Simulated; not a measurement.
# Relaxation: SrAl2Si2

Input:

```yaml
crystal:
  lattice:
    - [2.417096, 4.186528, 0.0]
    - [-2.417096, 4.186528, 0.0]
    - [0.0, 0.0, 5.043678]
  atoms:
    - { symbol: Si, position: [0.3333, 0.3334, 0.0976] }
    - { symbol: Si, position: [0.6667, 0.6666, 0.9024] }
    - { symbol: Al, position: [0.3333, 0.3334, 0.4589] }
    - { symbol: Al, position: [0.6667, 0.6666, 0.5411] }
    - { symbol: Sr, position: [0.0, 0.0, 0.0] }
  symmetry: { tolerance: 0.0003 }
kpoints:
  mp_grid: { grid: [4, 4, 4], shift: [0, 0, 0] }
magnetization:
  spin_polarized: false
scf:
  occupations: { method: fermi_dirac, width: 0.0858 }
  eigensolver: { kind: davidson }
hamiltonian:
  pseudopotentials: { kind: paw }
  xc: pbe
basis:
  ecutwfc: 420
output:
  forces: true
  stress: true
  eigenvalues: true
  write_density: true
  write_potential: true
  elf: true
  volumetric_format: npy
relax:
  max_steps: 40
  cell: {}
```

Launch command:

```bash
dft run input.yaml --threads 1 --pin off --max-ram 2560MiB --backend cpu --events-out ev --progress --plain --runs-dir out
```

Origin of the cell: a known structure type with other elements, at an estimated volume, so it need not be a known compound.

Output (shortened):

```
SCF iter   1: F=—  HF=-5882.506129 eV  Δρ=3.46e-3  dr2=1.49e-2
SCF iter   2: F=—  HF=-5882.505828 eV  Δρ=2.02e-3  dr2=4.90e-3  defer=4
SCF iter   3: F=—  HF=-5882.505763 eV  Δρ=2.72e-4  dr2=1.95e-4
SCF iter   4: F=—  HF=-5882.505754 eV  Δρ=9.75e-5  dr2=2.52e-5
SCF iter   5: F=—  HF=-5882.505692 eV  Δρ=3.15e-5  dr2=1.82e-6
SCF iter   6: F=—  HF=-5882.505692 eV  Δρ=9.55e-6  dr2=1.65e-7
SCF iter   7: F=-5882.505692 eV  HF=-5882.505692 eV  Δρ=1.95e-6  dr2=5.76e-9
relax step   1: F+E_penalty+E_count = -5882.505692 eV  Δ(F+E_penalty+E_count) = +0.000e0 eV  max|allowed force component| = 1.391e1 eV/Å  Δτ_max = 0.0000 Å  P = +31.248 GPa  Ω = 102.076 Å³  ( […]
relax step   2: F+E_penalty+E_count = -5887.665048 eV  Δ(F+E_penalty+E_count) = -5.159e0 eV  max|allowed force component| = 4.200e0 eV/Å  Δτ_max = 0.1902 Å  P = +10.123 GPa  Ω = 109.356 Å³  e […]
relax step   3: F+E_penalty+E_count = -5888.594837 eV  Δ(F+E_penalty+E_count) = -9.298e-1 eV  max|allowed force component| = 2.173e0 eV/Å  Δτ_max = 0.1781 Å  P = +3.340 GPa  Ω = 116.056 Å³  e […]
relax step   4: F+E_penalty+E_count = -5889.058299 eV  Δ(F+E_penalty+E_count) = -4.635e-1 eV  max|allowed force component| = 8.719e-1 eV/Å  Δτ_max = 0.1944 Å  P = +1.505 GPa  Ω = 115.364 Å³ […]
relax step   5: F+E_penalty+E_count = -5889.229580 eV  Δ(F+E_penalty+E_count) = -1.713e-1 eV  max|allowed force component| = 4.134e-1 eV/Å  Δτ_max = 0.1988 Å  P = +0.646 GPa  Ω = 116.273 Å³ […]
[… 13 lines left out …]
relax step  19: F+E_penalty+E_count = -5892.064304 eV  Δ(F+E_penalty+E_count) = -3.383e-5 eV  max|allowed force component| = 1.507e-3 eV/Å  Δτ_max = 0.0008 Å  P = -0.001 GPa  Ω = 112.530 Å³ […]
relax step  20: F+E_penalty+E_count = -5892.189869 eV  Δ(F+E_penalty+E_count) = -1.256e-1 eV  max|allowed force component| = 1.160e-3 eV/Å  Δτ_max = 0.0000 Å  P = +0.629 GPa  Ω = 112.530 Å³  stress off target by 1.81e0 GPa […]
relax step  21: F+E_penalty+E_count = -5892.198759 eV  Δ(F+E_penalty+E_count) = -8.890e-3 eV  max|allowed force component| = 2.784e-2 eV/Å  Δτ_max = 0.0194 Å  P = -0.431 GPa  Ω = 114.973 Å³ […]
relax step  22: F+E_penalty+E_count = -5892.202715 eV  Δ(F+E_penalty+E_count) = -3.956e-3 eV  max|allowed force component| = 7.149e-3 eV/Å  Δτ_max = 0.0080 Å  P = +0.008 GPa  Ω = 113.893 Å³ […]
relax step  23: F+E_penalty+E_count = -5892.202960 eV  Δ(F+E_penalty+E_count) = -2.446e-4 eV  max|allowed force component| = 6.949e-3 eV/Å  Δτ_max = 0.0000 Å  P = +0.009 GPa  Ω = 113.893 Å³  stress off target by 1.73e-2 GPa […]
SCF 23 converged in 6 iterations: F = -5892.202960 eV  dr2 = 3.99e-11
basis re-selected at this cell: Δ(F+E_penalty+E_count) = -2.446e-4 eV, ΔP = +0.001 GPa vs the last step (what re-selecting the basis moved, of the pressure what is left beyond the Pulay corre […]
SCF converged after 6 iterations
Free energy (F): -5892.202960 eV
Harris-Foulkes:  -5892.202960 eV  (|F-HF|=2.64e-11)
Internal energy: -5892.174616 eV  (E = F + TS)
E sigma→0 (E₀):  -5892.188788 eV
Entropy (-TS):   -0.028344 eV (-5.669 meV/atom)
Fermi energy:    6.712137 eV
--- Per-component energies (eV) ---
  E_band       = -76.212926
  E_kinetic    = 370.032196
  E_local      = -780.630620  (includes V_loc(G=0)·N_el)
  E_nonlocal   = 274.323327
  E_hartree    = 212.665623
  E_xc         = -362.430091
  E_vxc        = -312.543701  (∫ρ·V_xc dr)
  E_paw        = -4654.787819  (= ΣΔE_a)
  E_vpaw       = -52.725379  (= ΣTr[D̂ρ^β])
  E_aug_tail   = 0.000008  (compensation charges beyond the density's cutoff)
  E_ewald      = -951.347240
  E_smearing   = -0.028344  (= −TS)
  Σ components = -5892.202960   (vs F -5892.202960, Δ=0.00e0)
--- Forces (eV/Å), atoms counted from 1 ---
  atom   1  Si     0.000000     0.000000     0.006949
  atom   2  Si    -0.000000    -0.000000    -0.006949
  atom   3  Al     0.000000     0.000000     0.001253
  atom   4  Al    -0.000000    -0.000000    -0.001253
  atom   5  Sr    -0.000000    -0.000000     0.000000
  max |Σ_I F_I| component: 2.78e-17 eV/Å
--- Stress (GPa, compression-positive) ---
        0.017316      -0.000000       0.000000
       -0.000000       0.017316      -0.000000
        0.000000      -0.000000      -0.007771
  P = ⅓ Tr σ = 0.0090 GPa (0.090 kbar)
--- Relaxed structure (21 steps of the walk, 21 accepted, 2 SCFs on fresh bases) ---
  F+E_penalty+E_count = -5892.202960 eV   max|allowed force component| = 6.949e-3 eV/Å   (the final SCF, on the basis selected at the relaxed cell)
  cell:  # Å, volume = 113.8932 Å³
    - [2.110665, 3.655780, 0.0]
    - [-2.110665, 3.655780, 0.0]
    - [0.0, 0.0, 7.380206]
  atoms:
    - { symbol: Si, position: [0.333333, 0.333333, 0.277077] }
    - { symbol: Si, position: [0.666667, 0.666667, 0.722923] }
    - { symbol: Al, position: [0.333333, 0.333333, 0.625293] }
    - { symbol: Al, position: [0.666667, 0.666667, 0.374707] }
    - { symbol: Sr, position: [0.0, 0.0, -2.510e-18] }
```

Caveats: no dispersion correction, so spacings can come out too large where layers or molecules are weakly bound; the given cell is far from equilibrium, with atoms too close or a volume far off; the k mesh is coarse if the cell is a metal; the relaxation held the start's symmetry, so the end may be a saddle point.

Time: 33 s on 1 thread of Intel(R) Xeon(R) 6975P-C (Granite Rapids), with other jobs on the host, peak memory 0.41 GiB, from the program's own first density.
